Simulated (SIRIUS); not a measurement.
Crystal: CuO.

```
CELL_PARAMETERS angstrom
2.83633 0.00000 0.00000
-1.41816 2.45633 0.00000
0.00000 0.00000 2.76811
ATOMIC_POSITIONS crystal
Cu 0.00000 0.00000 0.00000
O 0.66667 0.33333 0.50000
```

Measurements of this composition are mostly on another form, of space group No. 15.

Base run:

```yaml
Program: SIRIUS 7.10.0
Functional: LDA
Potentials_or_basis: PseudoDojo 0.4.1 PBE standard (scalar relativistic)
Cutoff: 1254 eV
Density_cutoff: 5016 eV
k_mesh: 9 × 9 × 8
Occupations: fermi-dirac, width 0.05 eV
Spin: no spin polarisation
```

Its results: band gap on the k mesh none (metal or under the smearing width); pressure -16.9 GPa.

**Question.** After a change of settings the same cell gave: band gap on the k mesh none (metal or under the smearing width); pressure 6.6 GPa. Which change was it?
A. functional from LDA to PBEint; libxc names from ["XC_LDA_X", "XC_LDA_C_PW"] to ["XC_GGA_X_PBEINT", "XC_GGA_C_PBEINT"]
B. functional from LDA to EV93PW91; libxc names from ["XC_LDA_X", "XC_LDA_C_PW"] to ["XC_GGA_X_EV93", "XC_GGA_C_PW91"]
C. functional from LDA to PBEsol; libxc names from ["XC_LDA_X", "XC_LDA_C_PW"] to ["XC_GGA_X_PBE_SOL", "XC_GGA_C_PBE_SOL"]
D. functional from LDA to BLYP; libxc names from ["XC_LDA_X", "XC_LDA_C_PW"] to ["XC_GGA_X_B88", "XC_GGA_C_LYP"]

**Answer.** D.

Caveats: the potentials were made for another functional, which shifts forces and pressure; an odd number of electrons without spin polarisation forces a metal; a magnetic or distorted state may lie lower; the run has no spin polarisation; semilocal functionals often make such compounds metallic where correlation or magnetic order opens a gap, which also shifts bond lengths.

Runs at the PBE level aren't shown here.

Cost: 10 timed runs behind this (inputs of 2 atoms) took 51 to 52 s of wall time each (median 51 s), on one thread of Arm Neoverse V1. For example: PBEint single point, 51 s; EV93PW91 single point, 51 s; PW91 single point, 51 s; PBEsol single point, 51 s; BLYP single point, 51 s; LDA single point, 52 s. Each time covers all that its run computed. The hosts were shared with other jobs.
